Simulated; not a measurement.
System: GdB₂C₂ (parent space group No. 127, strained and rattled), 10 atoms in the cell.

```xyz
10
Lattice="-0.0059 0.0627 3.5007 5.1721 0.0112 -0.0086 0.0112 5.2702 0.0915" Properties=species:S:1:pos:R:3 pbc="T T T"
Gd    1.1429    0.7123    0.1743
Gd    3.6101    3.3630    0.2323
B     2.8835    5.2685    2.0408
B     4.4038    1.3281    1.9005
B     0.4559    4.0208    2.0348
B     1.8161    2.6583    1.9491
C     1.9156    4.2424    1.9346
C     0.2626    2.5468    1.9688
C     4.4806    5.1078    1.8978
C     2.9115    1.5915    1.9028
```

These are results of a development build, PBE, plane waves, PAW datasets (generated soft set 1), not measurements.

Cutoff 420 eV; k-mesh 3×2×2 Γ-centred; Fermi–Dirac smearing of 0.15 eV; starting moments Gd1 -7, Gd2 7 μB; no spin–orbit coupling.

As given, the pressure is 23.13 GPa.

```tsv
atom	Fx (eV/Å)	Fy (eV/Å)	Fz (eV/Å)	moment (μB)
Gd1	-0.912	0.267	-0.038	-6.82
Gd2	1.437	-0.276	-0.173	6.82
B3	3.505	1.954	-0.653	0.00
B4	1.083	3.666	0.056	0.00
B5	-3.517	2.170	-0.532	0.00
B6	0.359	-0.394	-0.141	0.00
C7	-0.020	-1.538	0.428	0.00
C8	-0.839	-4.173	-0.100	0.00
C9	1.456	-1.753	0.769	0.00
C10	-2.553	0.077	0.383	0.00
```
Site moments are counted near each atom and needn't add up to the net moment.

(1) The cell is scaled to 98 % of its volume at fixed fractional coordinates. What happens?

Answers

(1) The pressure goes up by 5.79 GPa to 28.92 GPa, a clamped-ion bulk modulus of about 286 GPa at this volume, and the free energy changes by +30.9 meV/atom.

| atom | Fx (eV/Å) | Fy (eV/Å) | Fz (eV/Å) | moment (μB) |
| --- | --- | --- | --- | --- |
| Gd1 | -0.960 | 0.272 | -0.046 | -6.81 |
| Gd2 | 1.503 | -0.296 | -0.194 | 6.81 |
| B3 | 3.661 | 2.080 | -0.639 | 0.00 |
| B4 | 1.179 | 3.803 | 0.068 | 0.00 |
| B5 | -3.648 | 2.269 | -0.508 | 0.00 |
| B6 | 0.362 | -0.384 | -0.140 | 0.00 |
| C7 | 0.021 | -1.584 | 0.418 | 0.00 |
| C8 | -0.975 | -4.384 | -0.110 | 0.00 |
| C9 | 1.527 | -1.905 | 0.757 | 0.00 |
| C10 | -2.670 | 0.130 | 0.393 | 0.00 |
Site moments are counted near each atom and needn't add up to the net moment.

The stress includes the program's correction for the finite plane-wave basis.

The k-mesh is coarse, so these values belong to this mesh and can lie far from the converged ones. With an open f shell the self-consistent state may not be the lowest one.
